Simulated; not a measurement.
Cu started on an O site next to O started in the widest void in wurtzite ZnO, 97 atoms, charge +1

All numbers come from an electronic-structure code (PAW, plane waves, no spin–orbit coupling) at the single k point (¼, ¼, ¼) without its symmetry partners. The atoms were relaxed with PBEsol in a fixed cell; other functionals are single points on those atoms unless said otherwise. The valence top and gap of the host come from its small cell on a dense mesh, with the band extrema sought between the mesh points, lined up by the mean potential, PBEsol gap 0.70 eV, HSE06 gap 2.53 eV, r²SCAN gap 1.24 eV. The charge correction uses an assumed dielectric constant of 8.3.

Relaxed structure:

```
Zn O Cu
1.0
     9.68977    0.00000    0.00000
     0.00000   11.18878    0.00000
     0.00000    0.00000   10.42904
Zn O Cu
48 48 1
Direct
  0.17014 0.08494 0.24639
  0.16930 0.08394 0.74909
  0.00326 0.33256 0.24694
  0.00111 0.33127 0.74974
  0.50417 0.08344 0.24788
  0.50435 0.08349 0.74887
  0.33909 0.33229 0.24687
  0.33676 0.33072 0.74856
  0.16883 0.58349 0.23790
  0.16374 0.57797 0.75675
  0.00295 0.83381 0.24833
  0.00315 0.83303 0.74978
  0.83757 0.08231 0.24681
  0.83709 0.08084 0.74874
  0.67176 0.33093 0.24595
  0.67347 0.33069 0.74874
  0.51409 0.57981 0.22932
  0.50257 0.58156 0.74622
  0.33654 0.83209 0.24622
  0.33786 0.84427 0.76237
  0.83756 0.58246 0.24743
  0.83519 0.58217 0.74650
  0.67092 0.83296 0.24765
  0.66943 0.83272 0.74752
  0.99883 0.16823 0.49849
  0.00259 0.16581 0.99772
  0.33812 0.16462 0.49831
  0.33704 0.16512 0.99818
  0.16704 0.40772 0.50370
  0.17022 0.41307 0.99935
  0.99630 0.66860 0.50054
  0.00110 0.66689 0.99843
  0.67404 0.15947 0.49864
  0.67091 0.16534 0.99776
  0.51715 0.39825 0.50402
  0.50413 0.41352 0.99249
  0.29052 0.71724 0.53942
  0.33741 0.66603 0.99549
  0.15895 0.93049 0.49777
  0.16699 0.91788 0.00216
  0.83720 0.41653 0.49656
  0.83697 0.41646 0.99806
  0.67138 0.66602 0.49774
  0.67142 0.66690 0.99221
  0.50498 0.91863 0.49841
  0.50616 0.91783 0.00225
  0.83466 0.91377 0.49841
  0.83622 0.91582 0.99827
  0.00308 0.16660 0.18655
  0.00264 0.16551 0.68735
  0.33766 0.16598 0.18714
  0.33677 0.16480 0.68717
  0.17118 0.41522 0.18874
  0.16939 0.41481 0.69021
  0.00340 0.66758 0.18777
  0.00429 0.66595 0.68815
  0.67109 0.16437 0.18638
  0.67109 0.16463 0.68736
  0.50552 0.41129 0.18110
  0.50453 0.41417 0.68959
  0.34047 0.66596 0.18607
  0.33050 0.67113 0.70712
  0.16954 0.91710 0.19049
  0.17011 0.91569 0.68685
  0.83742 0.41667 0.18693
  0.83718 0.41618 0.68576
  0.67641 0.66892 0.18118
  0.66800 0.66578 0.68606
  0.50385 0.91601 0.19065
  0.50261 0.91616 0.68747
  0.83712 0.91577 0.18728
  0.83673 0.91447 0.68710
  0.16778 0.09130 0.43556
  0.16974 0.08271 0.93752
  0.00308 0.33322 0.43618
  0.00306 0.33243 0.93790
  0.50434 0.08348 0.43718
  0.50371 0.08266 0.93748
  0.33920 0.33200 0.43768
  0.33587 0.33137 0.93663
  0.16568 0.58247 0.43796
  0.16866 0.58139 0.94375
  0.00383 0.83280 0.43827
  0.00350 0.83290 0.93801
  0.83932 0.07831 0.43608
  0.83709 0.08178 0.93712
  0.67980 0.32328 0.43477
  0.67236 0.33152 0.93648
  0.50369 0.58201 0.93601
  0.32995 0.84820 0.43605
  0.33648 0.83562 0.94681
  0.83905 0.58258 0.43646
  0.83754 0.58227 0.93489
  0.66770 0.83125 0.43740
  0.66943 0.83396 0.93603
  0.53776 0.55909 0.42059
  0.35230 0.55610 0.42063
```

Chemical potentials μ are those of reference phases of the elements at zero temperature by the same functional (the usual solids, diamond for C, grey Sn, and the molecules H2, N2, O2, F2, Cl2, Br2 and S8).

| functional | E(defect) − E(host) − Σ nμ + q·E_VBM (eV) | monopole (eV) | alignment (eV) | formation energy at E_F = VBM (eV) | moment (μB) | wall time, shared host |
| --- | --- | --- | --- | --- | --- | --- |
| PBEsol | 1.21 | 0.24 | 0.10 | 1.55 | 0 (no spin) | 14 s on NVIDIA GB200 (relaxation) |
| HSE06 | 0.42 | 0.24 | 0.10 | 0.76 | 0 (no spin) | 40 s on NVIDIA GB200 |
| r²SCAN | 1.16 | 0.24 | 0.10 | 1.50 | 0 (no spin) | 5.1 s on NVIDIA GB200 |

HSE06 one-electron levels near the gap (the ten most localised at most), from the host's valence top, not corrected for the charge's images:

| level (eV) | spin | filling | atoms sharing it | element of the atom with most weight |
| --- | --- | --- | --- | --- |
| -0.27 | both | 2.00 | 71.5 | spread |
| -0.23 | both | 2.00 | 35.8 | spread |
| -0.20 | both | 2.00 | 32.4 | spread |
| -0.06 | both | 2.00 | 69.7 | spread |
| 0.02 | both | 2.00 | 66.1 | spread |
| 0.16 | both | 2.00 | 5.7 | Cu |

r²SCAN one-electron levels near the gap (the ten most localised at most), from the host's valence top, not corrected for the charge's images:

```tsv
level (eV)	spin	filling	atoms sharing it	element of the atom with most weight
-0.26	both	2.00	73.2	spread
-0.23	both	2.00	71.9	spread
-0.15	both	2.00	8.9	Cu
-0.10	both	2.00	12.0	Cu
-0.03	both	2.00	36.2	spread
0.03	both	2.00	45.4	spread
0.10	both	2.00	7.5	Cu
```

All elements are taken at their own reference at once; growth conditions shift these energies, within the limits that competing phases set.

The runs had no spin; a d shell or close levels can favour a state with a moment.

One k point and a cell of this size can leave errors of several tenths of an eV in such numbers.

The starting antisite–interstitial pair has not survived relaxation: the oxygen has moved back to the empty anion site, leaving Cu as an interstitial that pushes a neighbouring Zn well off its position. Cu sits between two close oxygens in a nearly linear arrangement, the geometry familiar from cuprous oxide. Together with the charge, this suggests Cu(I) with a filled d shell, its 4s electron having been given up. The filled Cu-weighted states lie too close to the valence edge to be assigned firmly as gap levels.

Because the cell amounts to complete ZnO plus one Cu atom, the formation energy depends on the Cu chemical potential but not separately on the Zn–O balance. HSE06 gives a lower value than the other two functionals, probably in part because it places the valence top deeper. For this charge state the cost rises with the Fermi level, so incorporation in this form is less favourable in n-type material. Whether Cu would prefer the Zn site is not tested here.
